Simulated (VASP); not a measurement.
**CsBr: single point with r2SCAN**

The system is CsBr.

```
Cs Br
1.0
     0.00000    4.09177    4.29922
     4.09177    0.00000    4.29922
     4.09177    4.09177    0.00000
Cs Br
1 1
Cartesian
  0.0000 0.0000 0.0000
  2.0459 2.0459 2.1496
```

The cell was built by a generator and needn't be a form met in nature.

The cell isn't the ideal one: uniaxial_z strain +5.1%.

- Program: VASP 6.6.1
- Task: single point
- Functional: r2SCAN
- Potentials or basis: VASP PAW PBE potentials, release 64 (Cs_sv, Br)
- Cutoff: 520 eV
- k mesh: 6 × 6 × 6
- Occupations: gaussian, width 0.01 eV
- Spin: no spin polarisation
- Dipole correction: no
- Further INCAR settings: ALGO = Normal; EDIFF = 1e-07; NBANDS = 15

| Item | Value |
| --- | --- |
| Pressure | -0.4 GPa |
| Band gap on the k mesh | 4.50 eV, indirect (least direct gap 4.65 eV) |

Levels at points of the mesh, in eV from the valence-band top:
```tsv
k point	band 6	band 7	band 8	band 9	band 10	band 11
(0.00, 0.00, 0.00)	-0.16	-0.15	-0.15	4.50	7.56	7.84
(0.50, 0.00, 0.00)	-0.19	-0.10	-0.08	6.25	6.64	7.42
(0.50, 0.50, 0.00)	-0.32	0.00	0.00	5.99	6.40	8.39
(0.50, 0.00, 0.50)	-0.30	-0.02	0.00	6.06	6.47	8.53
```

Run time: 10 min on 1 thread of AMD EPYC 7R43 64-Core Processor (Zen 3), on a shared host, peak memory 0.35 GiB.

Caveat: the PAW data sets were made with another functional, which shifts forces and pressure a little; spin-orbit coupling is left out, which moves the levels of the heavy elements. A k mesh can miss the band edges.
